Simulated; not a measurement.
Calculation for NiBi: DFT, PBE, all-electron LAPW, scalar-relativistic.

The cell comes from a relaxation on PAW files under the same functional, begun from a database entry that needn't be the ground state.

Command: `dft run input.yaml --threads 2 --pin off --max-ram 6144MiB --backend cpu --events-out ev --progress --plain --runs-dir out` It took 84 s on 2 threads of Arm Neoverse V2 (shared host), peak memory 0.94 GiB.

```yaml
crystal:
  lattice:
    - [4.1843549475, 0.0, 0.0]
    - [-2.0921774737, 3.623757683, 0.0]
    - [0.0, 0.0, 5.2481544632]
  atoms:
    - { symbol: Ni, position: [0.0, 0.0, 0.5] }
    - { symbol: Ni, position: [0.0, 0.0, 0.0] }
    - { symbol: Bi, position: [0.3333333333, 0.6666666667, 0.25] }
    - { symbol: Bi, position: [0.6666666667, 0.3333333333, 0.75] }
kpoints:
  mp_grid: { grid: [10, 10, 7] }
  band_path:
    path:
      - [0.0, 0.0, 0.0]
      - [0.5, 0.0, 0.0]
      - [0.3333333333, 0.3333333333, 0.0]
      - [0.0, 0.0, 0.0]
      - [0.0, 0.0, 0.5]
      - [0.5, 0.0, 0.5]
      - [0.3333333333, 0.3333333333, 0.5]
      - [0.0, 0.0, 0.5]
      - [0.5, 0.0, 0.5]
    npoints: 14
scf:
  occupations: { method: fermi_dirac, width: 0.05 }
hamiltonian:
  xc: pbe
  pseudopotentials: { kind: all_electron, lapw: { basis_error: 0.0005 } }
output:
  forces: true
  stress: true
  eigenvalues: true
  populations: true
```

Output:

```
Ni: projections on atomic orbitals take those of the free atom 1s2 2s2 2p6 3s2 3p6 3d8 4s2, of charge +0.00 (hamiltonian.pseudopotentials.projection_atoms)
Bi: projections on atomic orbitals take those of the free atom 1s2 2s2 2p6 3s2 3p6 3d10 4s2 4p6 4d10 4f14 5s2 5p6 5d10 6s2 6p3, of charge +0.00 (hamiltonian.pseudopotentials.projection_atoms)
LAPW: plane waves up to 8.802 Å⁻¹, error target 5.0e-4 eV per atom; small_component_spin mean_spin; Ni in spheres of 1.312 Å, 18 of its electrons in bands, Dirac shells []; Bi in spheres of 1.385 Å, 47 of its electrons in bands, Dirac shells [] (how accurate: hamiltonian.pseudopotentials.lapw.basis_error, Limitations)
Engine: dft
Pseudopotentials: kind: all_electron
Pseudopotential: Ni, LAPW, valence charge 18, lapw/all_electron/scalar/gaussian/Ni, Koelling and Harmon's equation, gaussian nucleus
Pseudopotential: Bi, LAPW, valence charge 47, lapw/all_electron/scalar/gaussian/Bi, Koelling and Harmon's equation, gaussian nucleus
Functional definition: PBE
  parameter kappa = 0.804
  parameter beta = 0.06672455060314922
  exchange = pbe_x(kappa = kappa, mu = beta*pi^2/3)
  correlation = pbe_c(beta = beta)
Crystal: 4 atoms, lattice volume = 79.578 Å³
Basis set: ecut = 295.1737634771354 eV, 921 PW (Γ), exchange–correlation at level 2
Bands: 78, of which v1, the nominal top of the filled ones, is band 65 counted from 1 (64 counted from 0)
Symmetry: 24 space group operations
Space group: P63/mmc (ITA 194), of the structure as read, at distance tolerance 4.3e-5 Å
k-points: 56 of 700
Non-local potential: Ni, projectors of the file, none
Non-local potential: Bi, projectors of the file, none
Initial density: superposition of atomic densities (chi_scale 0.1, normalization cell, long waves kept (reshape's long-wave potential 0.00 eV rms))
Initial wavefunctions: plane waves of lowest kinetic energy (no species holds an atomic orbital)
Functional: x = pbe(κ = 0.804, μ = 0.2195149727645171), c = pbe(β = 0.06672455060314922)
iter 1 solved again at ethr=6.26e-3 eV; its pass at ethr=1.00e-1 eV (dr2=8.14e0 eV) is discarded
SCF iter   1: F=—  HF=-1254182.043822 eV  |F-HF|=—  |Δ(HF+E_count)|=         —  Δρ=6.45e-2  dr2=8.13e0  ethr=6.26e-3  ⟨swp⟩=2.0  Hψ=25425  notcnv=0
preconditioner: auto → LDOS  [metal: Δε(μ)=0.038 eV  Ē_g=18.306 eV  σ=0.050 eV  W_gap=0.18  n_scr=34 (ndim 8)  ℏωp=29.4 eV  f_vac=0.057  D(μ)=1.57/eV (n_scr^D=8)  β→1.0]
SCF iter   2: F=—  HF=-1254194.882981 eV  |F-HF|=—  |Δ(HF+E_count)|=    1.28e1  Δρ=1.09e-1  dr2=1.94e1  ethr=6.26e-3  ⟨swp⟩=3.0  Hψ=12929  notcnv=0  recentre
SCF iter   3: F=—  HF=-1254178.787175 eV  |F-HF|=—  |Δ(HF+E_count)|=    1.61e1  Δρ=3.50e-2  dr2=2.38e0  ethr=6.26e-3  ⟨swp⟩=3.0  Hψ=11973  notcnv=0
iter 4 solved again at ethr=1.23e-4 eV; its pass at ethr=1.83e-3 eV (dr2=1.60e-1 eV) is discarded
SCF iter   4: F=—  HF=-1254177.827446 eV  |F-HF|=—  |Δ(HF+E_count)|=   9.60e-1  Δρ=1.01e-2  dr2=1.60e-1  ethr=1.23e-4  ⟨swp⟩=2.0  Hψ=21530  notcnv=0
SCF iter   5: F=—  HF=-1254177.751138 eV  |F-HF|=—  |Δ(HF+E_count)|=         —  Δρ=1.58e-3  dr2=2.14e-3  ethr=1.23e-4  ⟨swp⟩=2.0  Hψ=12892  notcnv=0
the basis was enlarged: its passes take 519.7 KiB over the memory plan, 2 of 2 planned eigensolver slots
SCF iter   6: F=—  HF=-1254177.750925 eV  |F-HF|=—  |Δ(HF+E_count)|=   2.13e-4  Δρ=9.75e-4  dr2=1.91e-3  ethr=1.65e-6  ⟨swp⟩=2.2  Hψ=12431  notcnv=0
SCF iter   7: F=—  HF=-1254177.750263 eV  |F-HF|=—  |Δ(HF+E_count)|=   6.62e-4  Δρ=3.94e-4  dr2=3.14e-4  ethr=1.47e-6  ⟨swp⟩=2.0  Hψ=12421  notcnv=0
SCF iter   8: F=—  HF=-1254177.750143 eV  |F-HF|=—  |Δ(HF+E_count)|=   1.20e-4  Δρ=8.39e-5  dr2=1.28e-5  ethr=2.42e-7  ⟨swp⟩=2.0  Hψ=12421  notcnv=0
SCF iter   9: F=—  HF=-1254177.750141 eV  |F-HF|=—  |Δ(HF+E_count)|=   1.42e-6  Δρ=1.54e-5  dr2=2.53e-7  ethr=9.81e-9  ⟨swp⟩=2.0  Hψ=12421  notcnv=0
SCF iter  10: F=—  HF=-1254177.750141 eV  |F-HF|=—  |Δ(HF+E_count)|=   2.11e-7  Δρ=8.47e-6  dr2=1.36e-7  ethr=1.95e-10  ⟨swp⟩=3.0  Hψ=12814  notcnv=0
SCF iter  11: F=-1254177.750141 eV  HF=-1254177.750141 eV  |F-HF|=1.16e-9  |Δ(HF+E_count)|=   4.33e-8  Δρ=6.75e-7  dr2=5.03e-10  ethr=1.04e-10  ⟨swp⟩=2.0  Hψ=12421  notcnv=0
SCF 1 converged in 11 iterations: F = -1254177.750141 eV  dr2 = 5.03e-10
NSCF: frozen V_eff on 113 k-points
SCF converged after 11 iterations
Free energy (F): -1254177.750141 eV
Harris-Foulkes:  -1254177.750141 eV  (|F-HF|=1.16e-9)
Internal energy: -1254177.724395 eV  (E = F + TS)
E sigma→0 (E₀):  -1254177.737268 eV
Entropy (-TS):   -0.025747 eV (-6.437 meV/atom)
Fermi energy:    17.434325 eV
--- Per-component energies (eV) ---
  E_band       = -13816.147132
  E_kinetic    = 1440156.674470
  E_xc         = -25076.107614
  E_electrostatic = -2669258.291251  (all electrons and nuclei)
  E_smearing   = -0.025747  (= −TS)
  E_closure    = 0.000000  (closes the sum)
  E_atoms      = -1254155.725612  (free atoms, spherical and without spin; not in F)
  Σ components = -1254177.750141   (vs F -1254177.750141, Δ=0.00e0)
  Basis errors (estimates in eV, not in F): energy 1.8e-4 per atom: plane waves 1.5e-4 (8.5e-5 summed), levels above the bands 4.9e-94, relativity 1.2e-8, radial functions 2.7e-5, core shells 2.5e-9; eigenvalues (radial functions only) 1.1e-6; not estimated: angular momenta, meshes, grids; target (lapw.basis_error) 5.0e-4; muffin-tin radii Ni 1.312 Å, Bi 1.385 Å
--- Forces (eV/Å), atoms counted from 1 ---
  atom   1  Ni     0.00000000     0.00000000     0.00000000
  atom   2  Ni     0.00000000     0.00000000     0.00000000
  atom   3  Bi     0.00000000    -0.00000000     0.00000000
  atom   4  Bi     0.00000000     0.00000000     0.00000000
  max |Σ_I F_I| component: 2.31e-18 eV/Å
--- Stress (GPa, compression-positive) ---
       -0.011430      -0.000000       0.000000
       -0.000000      -0.011430       0.000000
        0.000000       0.000000      -0.010241
  P = ⅓ Tr σ = -0.0110 GPa (-0.110 kbar)
--- Band table (eV; the first three rows and the last of 56) ---
  k-point 0: bands = ["-407.5783", "-407.5783", "-407.5756", "-407.5756", "-407.5756", "-407.5756", "-407.5659", "-407.5659", "-407.5659", "-407.5659", "-135.6462", "-135.6462", "-130.7658", "-130.7658", "-130.7644", "-130.7644", "-130.7644", "-130.7644", "-130.7600", "-130.7600", "-130.7600", "-130.7600", "-130.7522", "-130.7522", "-130.7522", "-130.7521", "-85.3879", "-85.3825", "-73.9239", "-73.9230", "-73.8949", "-73.8949", "-73.8946", "-73.8946", "-45.8428", "-45.8077", "-45.8077", "-45.8018", "-45.8018", "-45.7772", "-5.3673", "-5.3673", "-5.3323", "-5.2918", "-5.2918", "-5.2882", "-5.2882", "-5.2854", "-5.2493", "-5.2493", "4.2365", "7.7430", "12.1491", "14.1935", "14.1935", "14.8160", "15.4514", "15.4514", "15.9379", "15.9379", "16.5243", "16.5243", "17.6385", "18.1684", "18.1684", "19.7369", "19.7369", "20.1059", "20.5671", "21.5408", "24.0264", "24.0264", "24.9064", "24.9064", "25.3306", "26.2675", "27.5293", "27.5293"]
  k-point 1: bands = ["-407.5783", "-407.5783", "-407.5756", "-407.5756", "-407.5756", "-407.5756", "-407.5659", "-407.5659", "-407.5659", "-407.5659", "-135.6462", "-135.6462", "-130.7658", "-130.7658", "-130.7644", "-130.7644", "-130.7644", "-130.7644", "-130.7600", "-130.7600", "-130.7600", "-130.7600", "-130.7522", "-130.7522", "-130.7522", "-130.7521", "-85.3877", "-85.3827", "-73.9239", "-73.9230", "-73.8949", "-73.8949", "-73.8946", "-73.8946", "-45.8395", "-45.8075", "-45.8075", "-45.8021", "-45.8021", "-45.7804", "-5.3665", "-5.3665", "-5.3296", "-5.2974", "-5.2974", "-5.2874", "-5.2866", "-5.2866", "-5.2461", "-5.2461", "4.3413", "7.3879", "12.6274", "14.2609", "14.2609", "14.8939", "15.4915", "15.4915", "15.8305", "15.8305", "16.4055", "16.4055", "17.4692", "18.3681", "18.3681", "19.7279", "19.7279", "19.9394", "20.3597", "21.6901", "23.7869", "23.7869", "24.5192", "24.5192", "24.8318", "26.8586", "28.0176", "28.0176"]
  k-point 2: bands = ["-407.5783", "-407.5783", "-407.5756", "-407.5756", "-407.5756", "-407.5756", "-407.5659", "-407.5659", "-407.5659", "-407.5659", "-135.6462", "-135.6462", "-130.7658", "-130.7658", "-130.7644", "-130.7644", "-130.7644", "-130.7644", "-130.7600", "-130.7600", "-130.7600", "-130.7600", "-130.7522", "-130.7522", "-130.7522", "-130.7521", "-85.3869", "-85.3835", "-73.9238", "-73.9232", "-73.8949", "-73.8949", "-73.8947", "-73.8947", "-45.8305", "-45.8066", "-45.8066", "-45.8029", "-45.8029", "-45.7896", "-5.3624", "-5.3624", "-5.3223", "-5.3165", "-5.3165", "-5.2931", "-5.2740", "-5.2740", "-5.2441", "-5.2441", "4.6530", "6.6333", "13.7153", "14.4563", "14.4563", "15.0990", "15.5287", "15.5287", "15.6058", "15.6058", "16.1923", "16.1923", "17.1061", "18.7127", "18.7958", "18.7958", "19.6802", "19.6802", "20.9997", "21.8820", "23.3793", "23.3793", "23.8374", "23.8374", "24.0871", "25.9698", "28.7288", "29.1575"]
  k-point 55: bands = ["-407.5783", "-407.5783", "-407.5756", "-407.5756", "-407.5756", "-407.5756", "-407.5659", "-407.5659", "-407.5659", "-407.5659", "-135.6462", "-135.6462", "-130.7658", "-130.7658", "-130.7644", "-130.7644", "-130.7644", "-130.7644", "-130.7600", "-130.7600", "-130.7600", "-130.7600", "-130.7522", "-130.7522", "-130.7521", "-130.7521", "-85.3858", "-85.3846", "-73.9235", "-73.9235", "-73.8948", "-73.8948", "-73.8948", "-73.8947", "-45.8173", "-45.8056", "-45.8055", "-45.8042", "-45.8042", "-45.8027", "-5.3452", "-5.3444", "-5.3378", "-5.3018", "-5.2851", "-5.2771", "-5.2725", "-5.2699", "-5.2614", "-5.2589", "6.6283", "6.7326", "12.4295", "12.5884", "13.0583", "13.6357", "15.3276", "15.3599", "15.6994", "15.9217", "15.9219", "15.9802", "16.3073", "16.3177", "16.5193", "16.5994", "21.0545", "21.6532", "23.9448", "24.1188", "24.6145", "24.7886", "25.6534", "26.0560", "26.6567", "26.9943", "27.6974", "28.2170"]
--- Löwdin populations: 4 sites ---
  site symbol       q [e]
     0     Ni     27.6069
     1     Ni     27.6069
     2     Bi     83.1847
     3     Bi     83.1847
  spilling = 0.001878 (of n_electrons = 222.000000)
```

populations.tsv:

```
# site	symbol	l	j	q
# orbitals = lowdin
# n_electrons = 222.000000
# spilling = 0.001878
# projection_atom_Ni: 1s2 2s2 2p6 3s2 3p6 3d8 4s2
# projection_atom_Bi: 1s2 2s2 2p6 3s2 3p6 3d10 4s2 4p6 4d10 4f14 5s2 5p6 5d10 6s2 6p3
0	Ni	0_1S	-	1.999990
0	Ni	0_2S	-	1.999486
0	Ni	0_3S	-	1.987718
0	Ni	0_4S	-	0.668093
0	Ni	1_2P	-	5.999996
0	Ni	1_3P	-	5.998027
0	Ni	2_3D	-	8.953549
1	Ni	0_1S	-	1.999990
1	Ni	0_2S	-	1.999486
1	Ni	0_3S	-	1.987718
1	Ni	0_4S	-	0.668093
1	Ni	1_2P	-	5.999996
1	Ni	1_3P	-	5.998027
1	Ni	2_3D	-	8.953549
2	Bi	0_1S	-	2.000000
2	Bi	0_2S	-	1.999998
2	Bi	0_3S	-	1.999974
2	Bi	0_4S	-	1.999755
2	Bi	0_5S	-	1.997104
2	Bi	0_6S	-	1.855262
2	Bi	1_2P	-	6.000000
2	Bi	1_3P	-	5.999999
2	Bi	1_4P	-	5.999962
2	Bi	1_5P	-	5.996942
2	Bi	1_6P	-	3.341088
2	Bi	2_3D	-	10.000000
2	Bi	2_4D	-	9.999998
2	Bi	2_5D	-	9.994636
2	Bi	3_4F	-	13.999999
3	Bi	0_1S	-	2.000000
3	Bi	0_2S	-	1.999998
3	Bi	0_3S	-	1.999974
3	Bi	0_4S	-	1.999755
3	Bi	0_5S	-	1.997104
3	Bi	0_6S	-	1.855262
3	Bi	1_2P	-	6.000000
3	Bi	1_3P	-	5.999999
3	Bi	1_4P	-	5.999962
3	Bi	1_5P	-	5.996942
3	Bi	1_6P	-	3.341088
3	Bi	2_3D	-	10.000000
3	Bi	2_4D	-	9.999998
3	Bi	2_5D	-	9.994636
3	Bi	3_4F	-	13.999999
```

Next run (cell and atoms relaxed), as changes to the input before:

```diff
   mp_grid: { grid: [10, 10, 7] }
-  band_path:
-    path:
-      - [0.0, 0.0, 0.0]
-      - [0.5, 0.0, 0.0]
-      - [0.3333333333, 0.3333333333, 0.0]
-      - [0.0, 0.0, 0.0]
-      - [0.0, 0.0, 0.5]
-      - [0.5, 0.0, 0.5]
-      - [0.3333333333, 0.3333333333, 0.5]
-      - [0.0, 0.0, 0.5]
-      - [0.5, 0.0, 0.5]
-    npoints: 14
 scf:
   eigenvalues: true
-  populations: true
+relax:
+  f_tol: 0.005
+  max_steps: 12
+  cell: {}
```

Results part of the output:

```
basis re-selected at this cell: Δ(F+E_penalty+E_count) = -5.588e-9 eV, ΔP = +0.000 GPa vs the last step (what re-selecting the basis moved, after the strain that the cell walked since its last selection, with what the two solves' SCF thresholds leave and, on support functions, any second-order correction that the steps lacked; it is no measure of the basis error at this ecutwfc). This SCF's stress stands 1.12e-2 GPa from its target on what of the cell is left free (relax.cell.stress_tol is 5.00e-2 GPa) and its largest allowed force component is 1.62e-17 eV/Å (relax.f_tol is 5.00e-3 eV/Å): within both
SCF converged after 2 iterations
Free energy (F): -1254177.750058 eV
Harris-Foulkes:  -1254177.750058 eV  (|F-HF|=1.86e-9)
Internal energy: -1254177.724311 eV  (E = F + TS)
E sigma→0 (E₀):  -1254177.737184 eV
Entropy (-TS):   -0.025747 eV (-6.437 meV/atom)
Fermi energy:    17.434343 eV
--- Per-component energies (eV) ---
  E_band       = -13816.160463
  E_kinetic    = 1440156.616244
  E_xc         = -25076.104722
  E_electrostatic = -2669258.235833  (all electrons and nuclei)
[... lines left out ...]
  k-point 2: bands = ["-407.5786", "-407.5786", "-407.5759", "-407.5759", "-407.5759", "-407.5759", "-407.5662", "-407.5662", "-407.5662", "-407.5662", "-135.6462", "-135.6462", "-130.7661", "-130.7661", "-130.7647", "-130.7647", "-130.7647", "-130.7647", "-130.7603", "-130.7603", "-130.7603", "-130.7603", "-130.7525", "-130.7525", "-130.7525", "-130.7525", "-85.3869", "-85.3835", "-73.9237", "-73.9231", "-73.8949", "-73.8949", "-73.8947", "-73.8947", "-45.8304", "-45.8066", "-45.8066", "-45.8029", "-45.8029", "-45.7895", "-5.3624", "-5.3624", "-5.3223", "-5.3165", "-5.3165", "-5.2930", "-5.2740", "-5.2740", "-5.2441", "-5.2441", "4.6530", "6.6333", "13.7153", "14.4564", "14.4564", "15.0990", "15.5287", "15.5287", "15.6058", "15.6058", "16.1923", "16.1923", "17.1062", "18.7127", "18.7958", "18.7958", "19.6802", "19.6802", "20.9997", "21.8820", "23.3793", "23.3793", "23.8374", "23.8374", "24.0871", "25.9698", "28.7288", "29.1575"]
  k-point 55: bands = ["-407.5786", "-407.5786", "-407.5759", "-407.5759", "-407.5759", "-407.5759", "-407.5662", "-407.5662", "-407.5662", "-407.5662", "-135.6462", "-135.6462", "-130.7661", "-130.7661", "-130.7647", "-130.7647", "-130.7647", "-130.7647", "-130.7603", "-130.7603", "-130.7603", "-130.7603", "-130.7525", "-130.7525", "-130.7525", "-130.7525", "-85.3858", "-85.3846", "-73.9235", "-73.9234", "-73.8948", "-73.8948", "-73.8948", "-73.8948", "-45.8173", "-45.8055", "-45.8055", "-45.8042", "-45.8042", "-45.8027", "-5.3452", "-5.3444", "-5.3377", "-5.3018", "-5.2851", "-5.2771", "-5.2725", "-5.2699", "-5.2613", "-5.2588", "6.6283", "6.7326", "12.4295", "12.5884", "13.0583", "13.6357", "15.3276", "15.3599", "15.6994", "15.9217", "15.9219", "15.9802", "16.3073", "16.3178", "16.5193", "16.5994", "21.0546", "21.6532", "23.9448", "24.1188", "24.6145", "24.7886", "25.6534", "26.0560", "26.6567", "26.9943", "27.6974", "28.2170"]
--- Relaxed structure (1 steps of the walk, 1 accepted, 1 SCFs on fresh bases) ---
  F+E_penalty+E_count = -1254177.75005755 eV   max|allowed force component| = 1.619e-17 eV/Å   (the final SCF, on the basis selected at the relaxed cell)
  cell:  # Å, volume = 79.5782 Å³
    - [4.184354947508024, -2.886748376830203e-11, 0.0]
    - [-2.092177473729012, 3.6237576830074847, 0.0]
    - [0.0, 0.0, 5.2481544632]
  atoms:
    - { symbol: Ni, position: [0.0, 0.0, 0.5] }
    - { symbol: Ni, position: [0.0, 0.0, 0.0] }
    - { symbol: Bi, position: [0.3333333333333333, 0.6666666666666667, 0.25] }
    - { symbol: Bi, position: [0.6666666666666669, 0.3333333333333333, 0.75] }
```

Next run (no relativity), as changes to the input before:

```diff
   mp_grid: { grid: [10, 10, 7] }
+  band_path:
+    path:
+      - [0.0, 0.0, 0.0]
+      - [0.5, 0.0, 0.0]
+      - [0.3333333333, 0.3333333333, 0.0]
+      - [0.0, 0.0, 0.0]
+      - [0.0, 0.0, 0.5]
+      - [0.5, 0.0, 0.5]
+      - [0.3333333333, 0.3333333333, 0.5]
+      - [0.0, 0.0, 0.5]
+      - [0.5, 0.0, 0.5]
+    npoints: 8
 scf:
   xc: pbe
-  pseudopotentials: { kind: all_electron, lapw: { basis_error: 0.0005 } }
+  pseudopotentials:
+    kind: all_electron
+    lapw: { basis_error: 0.0005 }
+    relativity: none
 output:
   eigenvalues: true
-relax:
-  f_tol: 0.005
-  max_steps: 12
-  cell: {}
+  populations: true
```

Command: `dft run input.yaml --threads 2 --pin off --max-ram 6144MiB --backend cpu --events-out ev --progress --plain --runs-dir out` It took 54 s on 2 threads of Arm Neoverse V2, with other jobs on the host, peak memory 0.85 GiB.

Results part of the output:

```
SCF 1 converged in 9 iterations: F = -1175950.084608 eV  dr2 = 1.20e-8
NSCF: frozen V_eff on 65 k-points
SCF converged after 9 iterations
Free energy (F): -1175950.084608 eV
Harris-Foulkes:  -1175950.084608 eV  (|F-HF|=8.61e-9)
Internal energy: -1175950.067834 eV  (E = F + TS)
E sigma→0 (E₀):  -1175950.076221 eV
Entropy (-TS):   -0.016775 eV (-4.194 meV/atom)
Fermi energy:    18.363807 eV
--- Per-component energies (eV) ---
  E_band       = -6004.624633
  E_kinetic    = 1175631.858024
  E_xc         = -23569.587122
  E_electrostatic = -2328012.338735  (all electrons and nuclei)
[... lines left out ...]
        0.000000       0.000000       0.263966
  P = ⅓ Tr σ = -1.2186 GPa (-12.186 kbar)
--- Band table (eV; the first three rows and the last of 56) ---
  k-point 0: bands = ["-150.6878", "-150.6878", "-150.6852", "-150.6852", "-150.6852", "-150.6852", "-150.6774", "-150.6774", "-150.6774", "-150.6774", "-150.6647", "-150.6647", "-150.6646", "-150.6646", "-102.9027", "-102.9025", "-81.4467", "-81.4402", "-67.0240", "-67.0222", "-66.9793", "-66.9793", "-66.9787", "-66.9787", "-44.2198", "-44.2198", "-44.2134", "-44.2134", "-44.1649", "-44.0955", "-8.4167", "-8.4167", "-8.3949", "-8.3641", "-8.3414", "-8.3414", "-8.3402", "-8.3402", "-8.3279", "-8.3279", "6.8182", "11.7433", "12.7213", "14.7888", "14.7888", "15.5195", "16.0139", "16.0139", "16.4479", "16.4479", "17.1390", "17.1390", "18.2905", "18.8458", "18.8458", "20.3814", "20.3814", "21.4134", "22.5030", "22.9898", "24.4281", "24.4281", "25.1334", "25.1334", "26.0854", "27.2837"]
  k-point 1: bands = ["-150.6878", "-150.6878", "-150.6852", "-150.6852", "-150.6852", "-150.6852", "-150.6774", "-150.6774", "-150.6774", "-150.6774", "-150.6647", "-150.6647", "-150.6646", "-150.6646", "-102.9027", "-102.9026", "-81.4464", "-81.4405", "-67.0239", "-67.0223", "-66.9792", "-66.9792", "-66.9787", "-66.9787", "-44.2195", "-44.2195", "-44.2137", "-44.2137", "-44.1615", "-44.0989", "-8.4151", "-8.4151", "-8.3932", "-8.3654", "-8.3511", "-8.3511", "-8.3386", "-8.3386", "-8.3215", "-8.3215", "6.9326", "10.7860", "13.7697", "14.8545", "14.8545", "15.5853", "16.0549", "16.0549", "16.3488", "16.3488", "17.0171", "17.0171", "18.2425", "19.0486", "19.0486", "20.3826", "20.3826", "21.5835", "22.0708", "23.0570", "24.1154", "24.1154", "24.7273", "24.7273", "25.6268", "27.8355"]
  k-point 2: bands = ["-150.6878", "-150.6878", "-150.6852", "-150.6852", "-150.6852", "-150.6852", "-150.6774", "-150.6774", "-150.6774", "-150.6774", "-150.6647", "-150.6647", "-150.6646", "-150.6646", "-102.9027", "-102.9026", "-81.4455", "-81.4414", "-67.0236", "-67.0226", "-66.9792", "-66.9792", "-66.9788", "-66.9788", "-44.2186", "-44.2186", "-44.2146", "-44.2146", "-44.1519", "-44.1086", "-8.4097", "-8.4097", "-8.3885", "-8.3693", "-8.3684", "-8.3684", "-8.3315", "-8.3315", "-8.3167", "-8.3167", "7.2751", "9.6234", "15.0448", "15.0448", "15.0886", "15.7592", "16.0707", "16.0707", "16.1719", "16.1719", "16.7885", "16.7885", "18.2374", "19.4910", "19.4910", "20.3624", "20.3624", "21.0706", "22.0791", "23.2074", "23.6116", "23.6116", "24.0124", "24.0124", "24.8665", "26.1353"]
  k-point 55: bands = ["-150.6878", "-150.6878", "-150.6852", "-150.6852", "-150.6852", "-150.6852", "-150.6774", "-150.6774", "-150.6774", "-150.6774", "-150.6647", "-150.6647", "-150.6646", "-150.6646", "-102.9026", "-102.9026", "-81.4442", "-81.4427", "-67.0231", "-67.0231", "-66.9791", "-66.9790", "-66.9790", "-66.9789", "-44.2174", "-44.2174", "-44.2160", "-44.2160", "-44.1379", "-44.1225", "-8.4018", "-8.4011", "-8.3930", "-8.3656", "-8.3477", "-8.3455", "-8.3327", "-8.3313", "-8.3275", "-8.3244", "10.1278", "10.3206", "13.1017", "13.1184", "13.6444", "14.2817", "15.9099", "15.9428", "16.3280", "16.4931", "16.5005", "16.5980", "16.9736", "16.9967", "17.1492", "17.2601", "22.1190", "22.5705", "24.9247", "24.9736", "25.6430", "25.6461", "25.8403", "26.7843", "26.8707", "27.3857"]
--- Löwdin populations: 4 sites ---
  site symbol       q [e]
     0     Ni     27.6359
     1     Ni     27.6359
     2     Bi     83.1039
     3     Bi     83.1039
  spilling = 0.002344 (of n_electrons = 222.000000)
```

Spin polarisation is left out, though a magnetic state may lie lower.
